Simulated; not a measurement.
Equation of state of lithium, 9R

Level of theory: DFT, revPBE, plane waves (420 eV) with PAW, scalar-relativistic. The PAW files were generated under PBE, with cores re-solved for the functional.

The cell is scaled uniformly from the relaxed one, with fractional coordinates and shape fixed. Energies are extrapolated to zero smearing, pressures are those at the given smearing. Magnetic state: spin not included.

```
V (Å³/atom)  E − E₀ (meV/atom)  P (GPa)
     18.569               15.0     2.08
     19.413                6.3     1.27
     20.257                1.5     0.60
     21.101                0.0     0.03
     21.945                1.2    -0.45
     22.789                4.8    -0.85
     23.633               10.3    -1.19
```

Q: Fit a third-order Birch-Murnaghan equation.

A: V₀ = 21.12 Å³/atom, B₀ = 13.0 GPa, B₀′ = 3.3.

Run times: 7 timed runs behind this (revPBE equation of state; inputs of 3 atoms) needed 2.9 to 4.3 s of wall time each (median 3.6 s), on 2 threads (processor not recorded). The program was a development build.
